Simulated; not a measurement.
# PbIBr: settings compared

Run with:

```bash
dft run input.yaml --threads 1 --pin off --max-ram 2560MiB --backend cpu --events-out ev --progress --plain --runs-dir out
```

input.yaml:

```yaml
crystal:
  lattice:
    - [4.522269, 0.0, 0.0]
    - [0.0, 4.522269, 0.0]
    - [0.0, 0.0, 9.391599]
  atoms:
    - { symbol: Pb, position: [0.25, 0.25, 0.16392] }
    - { symbol: Pb, position: [0.75, 0.75, 0.83608] }
    - { symbol: I, position: [0.25, 0.25, 0.66297] }
    - { symbol: I, position: [0.75, 0.75, 0.33703] }
    - { symbol: Br, position: [0.75, 0.25, 0.0] }
    - { symbol: Br, position: [0.25, 0.75, 0.0] }
  symmetry: { tolerance: 0.0003 }
kpoints:
  mp_grid: { grid: [4, 4, 2], shift: [0, 0, 0] }
magnetization:
  spin_polarized: false
scf:
  occupations: { method: fermi_dirac }
hamiltonian:
  pseudopotentials: { kind: paw }
  xc: pbe
basis:
  ecutwfc: 420
output:
  forces: true
  stress: true
  eigenvalues: true
relax:
  max_steps: 40
  cell: {}
```

Origin of the cell: a known structure type with other elements, at an estimated volume, so it need not be a known compound.

The smearing width isn't typed, so it takes its default of 0.1 eV.

Output of this run (shortened):

```
SCF iter   1: F=—  HF=-44406.746399 eV  Δρ=1.52e-3  dr2=1.36e-2
SCF iter   2: F=—  HF=-44406.747818 eV  Δρ=9.37e-4  dr2=3.32e-3
SCF iter   3: F=—  HF=-44406.747614 eV  Δρ=5.40e-4  dr2=4.73e-4
SCF iter   4: F=—  HF=-44406.747930 eV  Δρ=1.17e-4  dr2=1.32e-4
SCF iter   5: F=—  HF=-44406.747914 eV  Δρ=2.68e-5  dr2=6.71e-6
SCF iter   6: F=—  HF=-44406.748009 eV  Δρ=5.91e-6  dr2=2.05e-7
SCF iter   7: F=-44406.748009 eV  HF=-44406.748009 eV  Δρ=1.07e-6  dr2=3.59e-9
relax step   1: F+E_penalty+E_count = -44406.748009 eV  Δ(F+E_penalty+E_count) = +0.000e0 eV  max|allowed force component| = 4.154e0 eV/Å  Δτ_max = 0.0000 Å  P = +11.410 GPa  Ω = 192.067 Å³ […]
relax step   2: F+E_penalty+E_count = -44408.460228 eV  Δ(F+E_penalty+E_count) = -1.712e0 eV  max|allowed force component| = 1.698e0 eV/Å  Δτ_max = 0.1998 Å  P = +4.863 GPa  Ω = 203.347 Å³  e […]
relax step   3: F+E_penalty+E_count = -44408.935361 eV  Δ(F+E_penalty+E_count) = -4.751e-1 eV  max|allowed force component| = 4.028e-1 eV/Å  Δτ_max = 0.1313 Å  P = +1.437 GPa  Ω = 214.151 Å³ […]
relax step   4: F+E_penalty+E_count = -44409.025728 eV  Δ(F+E_penalty+E_count) = -9.037e-2 eV  max|allowed force component| = 1.355e-1 eV/Å  Δτ_max = 0.0758 Å  P = +0.315 GPa  Ω = 215.852 Å³ […]
relax step   5: F+E_penalty+E_count = -44409.124838 eV  Δ(F+E_penalty+E_count) = -9.911e-2 eV  max|allowed force component| = 7.940e-2 eV/Å  Δτ_max = 0.1462 Å  P = -0.320 GPa  Ω = 211.672 Å³ […]
relax step   6: F+E_penalty+E_count = -44409.189434 eV  Δ(F+E_penalty+E_count) = -6.460e-2 eV  max|allowed force component| = 6.488e-2 eV/Å  Δτ_max = 0.1056 Å  P = +0.296 GPa  Ω = 204.368 Å³ […]
relax step   7: F+E_penalty+E_count = -44409.195336 eV  Δ(F+E_penalty+E_count) = -5.902e-3 eV  max|allowed force component| = 5.379e-2 eV/Å  Δτ_max = 0.0307 Å  P = +0.109 GPa  Ω = 206.554 Å³ […]
relax step   8: F+E_penalty+E_count = -44409.195423 eV  Δ(F+E_penalty+E_count) = -8.627e-5 eV  max|allowed force component| = 4.716e-2 eV/Å  Δτ_max = 0.0255 Å  P = -0.075 GPa  Ω = 207.780 Å³ […]
relax step   9: F+E_penalty+E_count = -44409.196418 eV  Δ(F+E_penalty+E_count) = -9.955e-4 eV  max|allowed force component| = 3.093e-3 eV/Å  Δτ_max = 0.0139 Å  P = -0.006 GPa  Ω = 207.169 Å³ […]
relax step  10: F+E_penalty+E_count = -44409.199223 eV  Δ(F+E_penalty+E_count) = -2.805e-3 eV  max|allowed force component| = 3.091e-3 eV/Å  Δτ_max = 0.0000 Å  P = +0.015 GPa  Ω = 207.169 Å³  stress off target by 3.22e-2 GPa […]
SCF 10 converged in 8 iterations: F = -44409.199223 eV  dr2 = 2.24e-12
basis re-selected at this cell: Δ(F+E_penalty+E_count) = -2.805e-3 eV, ΔP = +0.021 GPa vs the last step (what re-selecting the basis moved, of the pressure what is left beyond the Pulay corre […]
SCF converged after 8 iterations
Free energy (F): -44409.199223 eV
Harris-Foulkes:  -44409.199223 eV  (|F-HF|=0.00e0)
Internal energy: -44409.199211 eV  (E = F + TS)
E sigma→0 (E₀):  -44409.199217 eV
Entropy (-TS):   -0.000012 eV (-0.002 meV/atom)
Fermi energy:    6.696522 eV
--- Per-component energies (eV) ---
  E_band       = -937.289951
  E_kinetic    = 1213.408505
  E_local      = -6745.096978  (includes V_loc(G=0)·N_el)
  E_nonlocal   = 659.039804
  E_hartree    = 3088.887399
  E_xc         = -1225.590772
  E_vxc        = -727.245134  (∫ρ·V_xc dr)
  E_paw        = -34930.913634  (= ΣΔE_a)
  E_vpaw       = -1515.171017  (= ΣTr[D̂ρ^β])
  E_aug_tail   = 0.000084  (compensation charges beyond the density's cutoff)
  E_ewald      = -6468.933618
  E_smearing   = -0.000012  (= −TS)
  Σ components = -44409.199223   (vs F -44409.199223, Δ=0.00e0)
--- Forces (eV/Å), atoms counted from 1 ---
  atom   1  Pb     0.000000     0.000000    -0.003091
  atom   2  Pb    -0.000000     0.000000     0.003091
  atom   3  I      0.000000     0.000000     0.000465
  atom   4  I     -0.000000     0.000000    -0.000465
  atom   5  Br    -0.000000     0.000000     0.000000
  atom   6  Br     0.000000     0.000000    -0.000000
  max |Σ_I F_I| component: 5.55e-17 eV/Å
--- Stress (GPa, compression-positive) ---
        0.032216       0.000000       0.000000
        0.000000       0.032216       0.000000
        0.000000       0.000000      -0.019978
  P = ⅓ Tr σ = 0.0148 GPa (0.148 kbar)
--- Relaxed structure (9 steps of the walk, 9 accepted, 1 SCFs on fresh bases) ---
  F+E_penalty+E_count = -44409.199223 eV   max|allowed force component| = 3.091e-3 eV/Å   (the final SCF, on the basis selected at the relaxed cell)
  cell:  # Å, volume = 207.1689 Å³
    - [4.950124, 0.0, 0.0]
    - [0.0, 4.950124, 0.0]
    - [0.0, 0.0, 8.454588]
  atoms:
    - { symbol: Pb, position: [0.250000, 0.250000, 0.229260] }
    - { symbol: Pb, position: [0.75, 0.75, 0.770740] }
    - { symbol: I, position: [0.250000, 0.250000, 0.634493] }
    - { symbol: I, position: [0.75, 0.75, 0.365507] }
    - { symbol: Br, position: [0.75, 0.250000, -1.847e-19] }
    - { symbol: Br, position: [0.250000, 0.75, -1.847e-19] }
```

The same input was run again with these changes:

1. `scf.occupations.method` fermi_dirac → gaussian; `scf.occupations.width` default → 0.05
2. `basis.ecutrho_ratio` default → 4; `scf.lower_state_search` default → light; `scf.mixing.preconditioner` default → local_kerker
3. `hamiltonian.dispersion` default → d4
4. `hamiltonian.pseudopotentials` { kind: paw } → { kind: paw, source: jth }; `basis.ecutwfc` 420 → "600 eV"; `accuracy` default → high

| run | end | SCF iterations | volume (Å³/atom) | max force component (eV/Å) | gap on mesh (eV) | moment (μB) | ΔE(σ→0) (meV/atom) |
| --- | --- | --- | --- | --- | --- | --- | --- |
| base | converged | 61 | 34.53 | 0.003 | 2.34 | – | 0 |
| 1 | converged | 62 | 34.53 | 0.003 | 2.34 | – | 0.00 |
| 2 | converged | 57 | 34.53 | 0.003 | 2.34 | – | 0.00 |
| 3 | converged | 65 | 32.83 | 0.002 | 2.41 | – | – |
| 4 | converged | 79 | 34.57 | 0.005 | 2.33 | – | – |

Energies are compared only where functional, datasets, charge and starting cell are the same.

Caveats of the base run: no spin-orbit coupling, though heavy elements are present; the relaxation held the start's symmetry, so the end may be a saddle point.

Run 3: the relaxed geometry lies near a switch of the dispersion coefficients.
Run 4: the cutoff lies below the datasets' advice.

Time of the base run: 39 s on 1 thread of Intel(R) Xeon(R) 6975P-C (Granite Rapids), with other jobs on the host, peak memory 0.55 GiB, from the program's own first density.
